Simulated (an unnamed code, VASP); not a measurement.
**TePt in VASP and in the unnamed code**

INCAR

```
ALGO = Fast ; EDIFF = 1E-6
ENCUT = 520 ; GGA = PS
ISIF = 2 ; ISMEAR = 0
ISPIN = 2 ; LASPH = True
LCHARG = False ; LDAU = True
LDAUJ = 0 0 ; LDAUL = 2 -1
LDAUPRINT = 1 ; LDAUTYPE = 2
LDAUU = 7 0 ; LMAXMIX = 4
LORBIT = 11 ; LREAL = False
LWAVE = False ; MAGMOM = 0.5 0
NBANDS = 19 ; NELM = 60
PREC = Accurate ; SIGMA = 0.05
```

File KPOINTS:

```
k-points
0
Gamma
  5 5 5
```

The input POSCAR:

```
TePt
1.0
    0.0000000000      3.2450425500      3.2450425500
    3.2450425500      0.0000000000      3.2450425500
    3.2450425500      3.2450425500      0.0000000000
Pt Te
1 1
Direct
    0.0000000000      0.0000000000      0.0000000000
    0.2500000000      0.2500000000      0.2500000000
```

File input.yaml:

```yaml
crystal:
  lattice:
    - [0.0, 3.24504255, 3.24504255]
    - [3.24504255, 0.0, 3.24504255]
    - [3.24504255, 3.24504255, 0.0]
  atoms:
    - { symbol: Pt, position: [0.0, 0.0, 0.0], spin: 0.5 }
    - { symbol: Te, position: [0.25, 0.25, 0.25] }
hamiltonian:
  xc: pbesol
  pseudopotentials: { kind: paw }
  hubbard: { sites: [{ species: Pt, l: d, u_eff: 7.0 }] }
magnetization:
  spin_polarized: true
kpoints:
  mp_grid: { grid: [5, 5, 5] }
scf:
  occupations: { method: gaussian, width: 0.05 }
output:
  forces: true
  stress: true
  eigenvalues: true
  write_density: true
  write_potential: true
  elf: true
  volumetric_format: npy
```

Measurements of this composition are mostly on another form, of space group No. 166.

Alike in both runs: task single point; functional PBEsol; k mesh 5 × 5 × 5; occupations gaussian, width 0.05 eV; collinear spin, ferromagnetic start; Hubbard terms Pt d U = 7 eV.

|  | VASP | unnamed code |
| --- | --- | --- |
| version | VASP 6.6.1 | unnamed code |
| potentials or method | VASP PAW PBE potentials, release 64 (Pt, Te) | unnamed-code PAW |
| plane-wave cutoff (eV) | 520 | 420 |
| valence electrons in the cell | 16 | 34 |

```csv
,VASP,unnamed code,unnamed code less VASP
gap on the k mesh at the Fermi level (eV),none,none,-
pressure (GPa),-14.3,-12.2,+2.08
net moment per atom (μB),0.03,0.00,-0.028
size of the moment on the site where the two differ most (μB),0.03,0.00,-0.031
```

Site moments also hang on the region over which each program counts them. The programs project onto different local orbitals, so the same U acts differently. A gap of «none» marks a metal or a gap that the smearing closes. The two sets of potentials don't hold the same shells in valence.

Caveats: the U is typed as a test and isn't derived for this compound; the PAW data sets were made with another functional, which shifts forces and pressure a little (VASP); the magnetic or orbital state may not be the lowest (unnamed code); the PAW data sets come from PBE, with cores solved anew for the run's functional, which leaves a small shift of forces and pressure (unnamed code); the starting moments weren't kept (unnamed code). Spin-orbit coupling is left out, which matters for the levels of Pt, Te. The state reached can hang on the start; a lower one may exist.

Cost of the runs:

- unnamed code: 7 s of wall time on 2 threads of an Arm Neoverse V1, started by `dft run input.yaml --threads 2 --pin off --max-ram 5632MiB --backend cpu --events-out ev --progress --plain --runs-dir out`.

Each run was timed once on a host shared with other jobs, which can slow it. A run may also have computed things that aren't shown. The unnamed code was a development build. These times show the scale of the cost.
